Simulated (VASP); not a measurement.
# Al3GaN4 (Pm) in VASP: further runs

One crystal, Al3GaN4, is run at these levels: PBEsol; tasks: relaxation of cell and atoms.

Program: VASP 6.6.1. These are calculated values, not measurements. Logs are shortened: lines on timing, memory, paths and dates and some standing lists are left out, and cuts for length are marked.

### 1 The structure

It takes space group Pm (No. 6, monoclinic). Conventional cell: a = 5.065 Å, b = 3.118 Å, c = 5.400 Å, α = 90.00°, β = 90.00°, γ = 90.00°. Around Al (site symmetry m) lie 4 N at 1.90 to 1.91 Å. Al (site symmetry m) has 4 N at 1.90 to 1.91 Å as nearest neighbours. Al (site symmetry m) is surrounded by 4 N at 1.90 to 1.91 Å. Ga (site symmetry m) is surrounded by 4 N at 1.90 to 1.91 Å. N (site symmetry m) is surrounded by 3 Al at 1.90 to 1.91 Å and 1 Ga at 1.91 Å. Around N (site symmetry m) lie 2 Al at 1.90 to 1.91 Å and 2 Ga at 1.91 Å. N (site symmetry m) has 4 Al at 1.90 to 1.91 Å as nearest neighbours. N (site symmetry m) is surrounded by 1 Ga at 1.90 Å and 3 Al at 1.91 Å.

The cell was built by a generator and needn't be a form met in nature.

### 2 Relaxation of cell and atoms, PBEsol

File INCAR:

```
  ALGO = Normal
  EDIFF = 1E-6
  EDIFFG = -0.01
  ENCUT = 600
  GGA = PS
  IBRION = 2
  ISIF = 3
  ISMEAR = 0
  KPAR = 4
  LASPH = True
  LCHARG = False
  LREAL = False
  LWAVE = False
  NELM = 80
  NSW = 90
  PREC = Accurate
  SIGMA = 0.03
```

File KPOINTS:

```
k-points
0
Gamma
  10 6 6
```

File POSCAR:

```
Al3GaN4
1.0
   -3.1179708700      0.0000000000      0.0000000000
    0.0000000000      0.0000000000     -5.0652319200
    0.0000000000     -5.4004839600      0.0000000000
Al Ga N
3 1 4
Direct
    0.5000000000      0.0000000000      0.1666666700
    0.0000000000      0.0000000000      0.6666666700
    0.0000000000      0.5000000000      0.3333333300
    0.5000000000      0.5000000000      0.8333333300
    0.5000000000      0.6250000000      0.1666666700
    0.0000000000      0.6250000000      0.6666666700
    0.0000000000      0.1250000000      0.3333333300
    0.5000000000      0.1250000000      0.8333333300
```

Potentials or basis: VASP PAW PBE potentials, release 64 (Al, Ga_d, N).

Started as:

```
$ cat potpaw_PBE.64/Al/POTCAR potpaw_PBE.64/Ga_d/POTCAR potpaw_PBE.64/N/POTCAR > POTCAR
$ mpirun -np 4 vasp_std > vasp.out
```

OUTCAR:

```text
EDIFF = 1E-6
   EDIFFG = -0.01
   ENCUT = 600
   GGA = PS
   IBRION = 2
   ISIF = 3
   ISMEAR = 0
   LASPH = True
   LREAL = False
   NELM = 80
   NSW = 90
   PREC = Accurate

 ion  position               nearest neighbor table
   1  0.500  0.000  0.167-   5 1.90   7 1.91   7 1.91   8 1.91   3 3.11   3 3.11   3 3.11   3 3.11
                             4 3.11   4 3.11   2 3.12   2 3.12   2 3.12   2 3.12
   2  0.000  0.000  0.667-   6 1.90   8 1.91   8 1.91   7 1.91   4 3.11   4 3.11   4 3.11   4 3.11
                             3 3.11   3 3.11   1 3.12   1 3.12   1 3.12   1 3.12
   3  0.000  0.500  0.333-   7 1.90   5 1.91   5 1.91   6 1.91   1 3.11   1 3.11   1 3.11   1 3.11
                             2 3.11   2 3.11   4 3.12   4 3.12   4 3.12   4 3.12
   4  0.500  0.500  0.833-   8 1.90   6 1.91   6 1.91   5 1.91   2 3.11   2 3.11   2 3.11   2 3.11
                             1 3.11   1 3.11   3 3.12   3 3.12   3 3.12   3 3.12
   5  0.500  0.625  0.167-   1 1.90   3 1.91   3 1.91   4 1.91
   6  0.000  0.625  0.667-   2 1.90   4 1.91   4 1.91   3 1.91
   7  0.000  0.125  0.333-   3 1.90   1 1.91   1 1.91   2 1.91
   8  0.500  0.125  0.833-   4 1.90   2 1.91   2 1.91   1 1.91

  LATTYP: Found a simple orthorhombic cell.
 ALAT       =     3.1179708700
 B/A-ratio  =     1.6245283010
 C/A-ratio  =     1.7320508065

  Lattice vectors:

 A1 = (  -3.1179708700,   0.0000000000,   0.0000000000)
 A2 = (   0.0000000000,   0.0000000000,  -5.0652319200)
 A3 = (   0.0000000000,  -5.4004839600,   0.0000000000)

Analysis of symmetry for initial positions (statically):
=====================================================================
 Subroutine PRICEL returns:
 Original cell was already a primitive cell.

 Routine SETGRP: Setting up the symmetry group for a
 simple orthorhombic supercell.

 Subroutine GETGRP returns: Found  2 space group operations
 (whereof  2 operations were pure point group operations)
 out of a pool of  8 trial point group operations.

The static configuration has the point symmetry C_1h.

Analysis of symmetry for dynamics (positions and initial velocities):
=====================================================================
 Subroutine PRICEL returns:
 Original cell was already a primitive cell.

 Routine SETGRP: Setting up the symmetry group for a
 simple orthorhombic supercell.

 Subroutine GETGRP returns: Found  2 space group operations
 (whereof  2 operations were pure point group operations)
 out of a pool of  8 trial point group operations.

The dynamic configuration has the point symmetry C_1h.

 Subroutine INISYM returns: Found  2 space group operations
 (whereof  2 operations are pure point group operations),
 and found     1 'primitive' translations

----------------------------------------------------------------------------------------

                                     Primitive cell

  volume of cell :      85.2912

  direct lattice vectors                    reciprocal lattice vectors
    -3.117970870  0.000000000  0.000000000    -0.320721406  0.000000000  0.000000000
     0.000000000  0.000000000 -5.065231920     0.000000000  0.000000000 -0.197424326
     0.000000000 -5.400483960  0.000000000     0.000000000 -0.185168590  0.000000000

  length of vectors
     3.117970870  5.065231920  5.400483960     0.320721406  0.197424326  0.185168590

  position of ions in fractional coordinates (direct lattice)
     0.500000000  0.000000000  0.166666670
     0.000000000  0.000000000  0.666666670
     0.000000000  0.500000000  0.333333330
     0.500000000  0.500000000  0.833333330
     0.500000000  0.625000000  0.166666670
     0.000000000  0.625000000  0.666666670
     0.000000000  0.125000000  0.333333330
     0.500000000  0.125000000  0.833333330

  ion indices of the primitive-cell ions
   primitive index   ion index
                 1           1
                 2           2
                 3           3
                 4           4
                 5           5
                 6           6
                 7           7
                 8           8

----------------------------------------------------------------------------------------

 KPOINTS: k-points

Automatic generation of k-mesh.
 Grid dimensions read from file:
 generate k-points for:   10    6    6

 Generating k-lattice:

  Cartesian coordinates                     Fractional coordinates (reciprocal lattice)
    -0.032072141  0.000000000  0.000000000     0.100000000  0.000000000  0.000000000
     0.000000000  0.000000000 -0.032904054     0.000000000  0.166666667  0.000000000
     0.000000000 -0.030861432  0.000000000     0.000000000  0.000000000  0.166666667

  Length of vectors
     0.032072141  0.032904054  0.030861432

  Shift w.r.t. Gamma in fractional coordinates (k-lattice)
     0.000000000  0.000000000  0.000000000

 Subroutine IBZKPT returns following result:
 ===========================================

 Found    120 irreducible k-points:

 Following reciprocal coordinates:
            Coordinates               Weight
  0.000000  0.000000  0.000000      1.000000
  0.100000  0.000000  0.000000      2.000000
  0.200000  0.000000  0.000000      2.000000
  0.300000  0.000000  0.000000      2.000000
  0.400000  0.000000  0.000000      2.000000
  0.500000  0.000000  0.000000      1.000000
[... 16 lines left out ...]
  0.400000  0.500000  0.000000      2.000000
  0.500000  0.500000  0.000000      1.000000
 [... further k-points ...]
   k-points           NKPTS =    120   k-points in BZ     NKDIM =    120   number of bands    NBANDS=     26
   number of dos      NEDOS =    301   number of ions     NIONS =      8
   total plane-waves  NPLWV =  53760
   dimension x,y,z NGX =    28 NGY =   40 NGZ =   48
   dimension x,y,z NGXF=    56 NGYF=   80 NGZF=   96
   ions per type =               3   1   4
   NGX,Y,Z   is equivalent  to a cutoff of  14.93, 13.13, 14.78 a.u.
   NGXF,Y,Z  is equivalent  to a cutoff of  29.86, 26.26, 29.55 a.u.
 SYSTEM =  unknown system
   PREC   = accura    normal or accurate (medium, high low for compatibility)
   ISTART =      0    job   : 0-new  1-cont  2-samecut
   ICHARG =      2    charge: 1-file 2-atom 10-const
   ISPIN  =      1    spin polarized calculation?
   LNONCOLLINEAR =      F non collinear calculations
   LSORBIT =      F    spin-orbit coupling
   LASPH  =      T    aspherical Exc in radial PAW
   ENCUT  =  600.0 eV  44.10 Ry    6.64 a.u.   6.23 10.12 10.79*2*pi/ulx,y,z
   NELM   =     80;   NELMIN=  2; NELMDL= -5     # of ELM steps
   EDIFF  = 0.1E-05   stopping-criterion for ELM
   LREAL  =      F    real-space projection
   EDIFFG = -.1E-01   stopping-criterion for IOM
   NSW    =     90    number of steps for IOM
   IBRION =      2    ionic relax: 0-MD 1-quasi-New 2-CG
   NFREE  =      1    steps in history (QN), initial steepest desc. (CG)
   ISIF   =      3    stress and relaxation
   ISYM   =      2    0-nonsym 1-usesym 2-fastsym
   POTIM  = 0.5000    time-step for ionic-motion
   TEBEG  =    0.0;   TEEND  =   0.0 temperature during run
   PSTRESS=    0.0 pullay stress
   NELECT =      42.0000    total number of electrons
   NUPDOWN=      -1.0000    fix difference up-down
   EMIN   =  10.00;   EMAX   =-10.00  energy-range for DOS
   EFERMI =   0.00;   METHOD = LEGACY
   ISMEAR =     0;   SIGMA  =   0.03  broadening in eV -4-tet -1-fermi 0-gaus
   EFERMI_NEDOS =   21; number of points for ismear=-14 and -15
   IALGO  =     38    algorithm
   IMIX   =      4    mixing-type and parameters
     AMIX     =   0.40;   BMIX     =  1.00
     AMIX_MAG =   1.60;   BMIX_MAG =  1.00
  volume/ion in A,a.u.               =      10.66        71.95
  Fermi-wavevector in a.u.,A,eV,Ry     =   1.292776  2.442992 22.739001  1.671269
  Thomas-Fermi vector in A             =   2.424463
   LORBIT       =      0    0 simple, 1 ext, 2 COOP (PROOUT), +10 PAW based schemes
   GGA     = PS    functional components
   LHFCALC =     F    Hartree Fock is set to
   AEXX    =    0.0000 exact exchange contribution
   IVDW    =     0    specifies the selected vdW correction
   LEPSILON=     F    determine dielectric tensor
   LRPA    =     F    only Hartree local field effects (RPA)
 conjugate gradient relaxation of ions
 non-spin polarized calculation
 Gauss-broadening in eV      SIGMA  =   0.03
  energy-cutoff  :      600.00
  volume of cell :       85.29
 maximum number of plane-waves:      2888
 NGX is ok and might be reduce to    28
   NGX = 13   NGY = 21   NGZ = 21

--------------------------------------- Ionic step        1  -------------------------------------------

 number of electron      42.0000006 magnetization

 Free energy of the ion-electron system (eV)
  ---------------------------------------------------
  ext. energy  EPLUGINS =         0.00000000
  ---------------------------------------------------
  free energy    TOTEN  =       -59.99661063 eV

  energy without entropy =      -59.99661063  energy(sigma->0) =      -59.99661063

------------------------ aborting loop because EDIFF is reached ----------------------------------------

  FORCE on cell =-STRESS in cart. coord.  units (eV):
  Direction    XX          YY          ZZ          XY          YZ          ZX
  --------------------------------------------------------------------------------------
  -------------------------------------------------------------------------------------
  Total        0.4088742      0.3431484      0.3433570      0.0000000      0.0113000      0.0000000
  in kB        7.6806191      6.4459732      6.4498920      0.0000000      0.2122675      0.0000000
  external PRESSURE =       6.8588281 kB  Pullay stress =       0.0000000 kB
[... 107 lines left out ...]
  FREE ENERGIE OF THE ION-ELECTRON SYSTEM (eV)
  ---------------------------------------------------
  free  energy   TOTEN  =       -60.0667500746 eV

  energy  without entropy=      -60.0667500746  energy(sigma->0) =      -60.06675007

[... ionic steps 4 to 7 ...]

--------------------------------------- Ionic step        8  -------------------------------------------

 number of electron      42.0000006 magnetization

------------------------ aborting loop because EDIFF is reached ----------------------------------------
[... 79 lines left out ...]
--------------------------------------- Ionic step       10  -------------------------------------------

 number of electron      42.0000006 magnetization

 Free energy of the ion-electron system (eV)
  ---------------------------------------------------
  ext. energy  EPLUGINS =         0.00000000
  ---------------------------------------------------
  free energy    TOTEN  =       -60.07335552 eV

  energy without entropy =      -60.07335552  energy(sigma->0) =      -60.07335552

 E-fermi :   5.9246     XC(G=0): -11.3252

 val. band max:        5.7897562299   @ k =   0.0000   0.0000   0.0000
 cond. band min:       9.2923639634   @ k =   0.0000   0.0000   0.0000
 fundamental gap:      3.5026077334
 Fermi energy:         5.9245852169

 k-point     1 :       0.0000    0.0000    0.0000
  band No.  band energies     occupation
      1      -9.5567      2.00000
      2      -8.1692      2.00000
      3      -8.1230      2.00000
      4      -7.2008      2.00000
      5      -7.0123      2.00000
      6      -6.9221      2.00000
[... 685 lines left out ...]
     25      12.2910      0.00000
     26      14.0560      0.00000

 [... further k-points ...]

------------------------ aborting loop because EDIFF is reached ----------------------------------------

  FORCE on cell =-STRESS in cart. coord.  units (eV):
  Direction    XX          YY          ZZ          XY          YZ          ZX
  --------------------------------------------------------------------------------------
  -------------------------------------------------------------------------------------
  Total        0.0002817      0.0001571      0.0068215      0.0000000     -0.0004000      0.0000000
  in kB        0.0052815      0.0029453      0.1279065      0.0000000     -0.0075010      0.0000000
  external PRESSURE =       0.0453778 kB  Pullay stress =       0.0000000 kB
[... 23 lines left out ...]
  FREE ENERGIE OF THE ION-ELECTRON SYSTEM (eV)
  ---------------------------------------------------
  free  energy   TOTEN  =       -60.0733555235 eV

  energy  without entropy=      -60.0733555235  energy(sigma->0) =      -60.07335552

 reached required accuracy - stopping structural energy minimisation
```

Wall time 3 min (4 MPI ranks of Intel Xeon 6975P-C (Granite Rapids), shared host); peak memory 0.45 GiB.

Results:

- Free energy: -60.0734 eV
- Relaxed volume: 10.68 Å³/atom
- Relaxed cell: a = 3.129 Å, b = 5.041 Å, c = 5.416 Å, α = 89.96°, β = 90.00°, γ = 90.00°
- Space group after relaxing (to 0.05 Å): Pm (No. 6)
- Energy gained by relaxing: 9.6 meV/atom
- Ionic steps: 10
- Pressure after relaxing: 0.0 GPa
- Largest force after relaxing: 0.005 eV/Å
- Band gap on the k mesh: 3.50 eV, direct

Forces on the atoms (eV/Å):
```
Al   0.000  0.000 -0.003
Al   0.000  0.000  0.004
Al   0.000 -0.001 -0.001
Ga   0.000  0.000  0.002
N    0.000  0.000 -0.002
N    0.000  0.000  0.003
N    0.000 -0.001 -0.005
N    0.000  0.002  0.002
```

The path:
| step | energy change (eV) | largest force (eV/Å) | pressure (GPa) | volume (Å³) |
| --- | --- | --- | --- | --- |
| 1 | 0.0000 | 1.2260 | 0.69 | 85.29 |
| 2 | -0.0671 | 0.2659 | -0.85 | 85.86 |
| 3 | -0.0701 | 0.2139 | -0.62 | 85.76 |
| 4 | -0.0756 | 0.1405 | 0.40 | 85.30 |
| 5 | -0.0758 | 0.1224 | 0.18 | 85.37 |
| 6 | -0.0766 | 0.0291 | -0.04 | 85.46 |
| 7 | -0.0766 | 0.0282 | -0.01 | 85.46 |
| 8 | -0.0767 | 0.0128 | -0.01 | 85.46 |
| 9 | -0.0767 | 0.0154 | -0.01 | 85.46 |
| 10 | -0.0767 | 0.0049 | 0.00 | 85.45 |

Final structure:
```yaml
crystal:
  lattice:
    - [-3.12929, 0.00000, 0.00000]
    - [0.00000, -0.00156, -5.04145]
    - [0.00000, -5.41626, -0.00166]
  atoms:
    - { symbol: Al, position: [0.50000, 0.00307, 0.16833] }
    - { symbol: Al, position: [0.00000, 0.00308, 0.66522] }
    - { symbol: Al, position: [0.00000, 0.50227, 0.33264] }
    - { symbol: Ga, position: [0.50000, 0.50156, 0.83375] }
    - { symbol: N, position: [0.50000, 0.62513, 0.17363] }
    - { symbol: N, position: [0.00000, 0.62715, 0.65988] }
    - { symbol: N, position: [0.00000, 0.12439, 0.33285] }
    - { symbol: N, position: [0.50000, 0.11336, 0.83371] }
```

Levels at points of the mesh, in eV from the valence-band top:
| k point | band 18 | band 19 | band 20 | band 21 | band 22 | band 23 | band 24 | band 25 |
| --- | --- | --- | --- | --- | --- | --- | --- | --- |
| (0.00, 0.00, 0.00) | -0.75 | -0.09 | -0.01 | 0.00 | 3.50 | 5.43 | 5.87 | 5.98 |
| (0.50, 0.00, 0.00) | -1.90 | -1.83 | -1.56 | -1.49 | 5.61 | 5.63 | 7.58 | 7.71 |
| (0.00, 0.50, 0.00) | -0.66 | -0.66 | -0.33 | -0.28 | 4.81 | 5.19 | 5.65 | 6.06 |
| (0.50, 0.50, 0.00) | -1.19 | -1.18 | -1.15 | -0.90 | 6.11 | 6.44 | 6.47 | 6.50 |
| (0.00, 0.00, 0.50) | -0.57 | -0.55 | -0.40 | -0.21 | 5.50 | 5.77 | 6.94 | 7.35 |
| (0.50, 0.00, 0.50) | -1.96 | -1.87 | -0.78 | -0.64 | 5.16 | 5.57 | 5.76 | 5.87 |
| (0.00, 0.50, 0.50) | -1.21 | -1.16 | -1.13 | -0.75 | 5.86 | 6.12 | 6.27 | 6.41 |
| (0.50, 0.50, 0.50) | -1.52 | -1.44 | -1.42 | -1.19 | 4.66 | 5.07 | 5.13 | 5.15 |

Caveat: the PAW data sets were made with another functional, which shifts forces and pressure a little. A k mesh can miss the band edges.

### 3 Relaxation of cell and atoms, PBEsol

INCAR: that of step 2 with these lines changed.

```diff
@@ -1,4 +1,4 @@
   ALGO = Normal
-  EDIFF = 1E-6
-  EDIFFG = -0.01
+  EDIFF = 1E-7
+  EDIFFG = -0.005
   ENCUT = 600
```

KPOINTS is that of step 2.

File POSCAR:

```
Al3GaN4                                 
1.0
   -3.1292912885      0.0000000000      0.0000000000
    0.0000000000     -0.0015606009     -5.0414481207
    0.0000000000     -5.4162599348     -0.0016649247
  Al              Ga              N             
     3     1     4
Direct
     0.5000000000000000    0.0030680674034651    0.1683254594968265
     0.0000000000000000    0.0030777788974860    0.6652154908958694
     0.0000000000000000    0.5022721000590686    0.3326369057848190
     0.5000000000000000    0.5015586864878243    0.8337515519480093
     0.5000000000000000    0.6251267961849885    0.1736294171965774
     0.0000000000000000    0.6271510766792888    0.6598835950446935
     0.0000000000000000    0.1243878374548023    0.3328456889203976
     0.5000000000000000    0.1133576568330766    0.8337118907128070
```

Potentials or basis: VASP PAW PBE potentials, release 64 (Al, Ga_d, N).

Started as:

```
$ cat potpaw_PBE.64/Al/POTCAR potpaw_PBE.64/Ga_d/POTCAR potpaw_PBE.64/N/POTCAR > POTCAR
$ mpirun -np 4 vasp_std > vasp.out
```

Wall time 38 s (4 MPI ranks of Intel Xeon 6975P-C (Granite Rapids), shared host); peak memory 0.43 GiB.

The run converged. Its results:

| Item | Value |
| --- | --- |
| Free energy | -60.0736 eV |
| Pressure after relaxing | 0.0 GPa |
| Largest force after relaxing | 0.005 eV/Å |
| Band gap on the k mesh | 3.50 eV, direct |

Forces in eV/Å, atoms in the order of the input:
```
Al   0.000  0.000 -0.003
Al   0.000  0.000  0.004
Al   0.000 -0.001 -0.001
Ga   0.000  0.000  0.003
N    0.000  0.000 -0.002
N    0.000  0.001  0.003
N    0.000 -0.001 -0.005
N    0.000  0.002  0.001
```

Final structure:
```cif
data_structure
_symmetry_space_group_name_H-M 'P 1'
_symmetry_Int_Tables_number 1
_cell_length_a 3.1293
_cell_length_b 5.0414
_cell_length_c 5.4163
_cell_angle_alpha 89.965
_cell_angle_beta 90.000
_cell_angle_gamma 90.000
_cell_volume 85.45
loop_
_atom_site_label
_atom_site_type_symbol
_atom_site_fract_x
_atom_site_fract_y
_atom_site_fract_z
_atom_site_occupancy
Al1 Al 0.50000 0.00307 0.16833 1
Al2 Al 0.00000 0.00308 0.66522 1
Al3 Al 0.00000 0.50227 0.33264 1
Ga1 Ga 0.50000 0.50156 0.83375 1
N1 N 0.50000 0.62513 0.17363 1
N2 N 0.00000 0.62715 0.65988 1
N3 N 0.00000 0.12439 0.33285 1
N4 N 0.50000 0.11336 0.83371 1
```

Levels at points of the mesh, in eV from the valence-band top:
```tsv
k point	band 17	band 18	band 19	band 20	band 21	band 22	band 23	band 24	band 25	band 26
(0.00, 0.00, 0.00)	-0.89	-0.75	-0.09	-0.01	0.00	3.50	5.43	5.87	5.98	7.59
(0.50, 0.00, 0.00)	-2.91	-1.90	-1.83	-1.56	-1.49	5.61	5.63	7.58	7.71	7.98
(0.00, 0.50, 0.00)	-1.31	-0.66	-0.66	-0.33	-0.28	4.81	5.19	5.65	6.06	8.49
(0.50, 0.50, 0.00)	-2.97	-1.19	-1.18	-1.15	-0.90	6.11	6.44	6.47	6.50	8.30
(0.00, 0.00, 0.50)	-1.58	-0.57	-0.55	-0.40	-0.21	5.50	5.77	6.94	7.35	7.77
(0.50, 0.00, 0.50)	-2.21	-1.96	-1.87	-0.78	-0.64	5.16	5.57	5.76	5.87	7.00
(0.00, 0.50, 0.50)	-1.47	-1.21	-1.16	-1.13	-0.75	5.86	6.12	6.27	6.41	8.13
(0.50, 0.50, 0.50)	-1.60	-1.52	-1.44	-1.42	-1.19	4.66	5.07	5.13	5.15	7.77
```

Caveat: the relaxation stopped at its first step, so nothing moved; the PAW data sets were made with another functional, which shifts forces and pressure a little. A k mesh can miss the band edges.
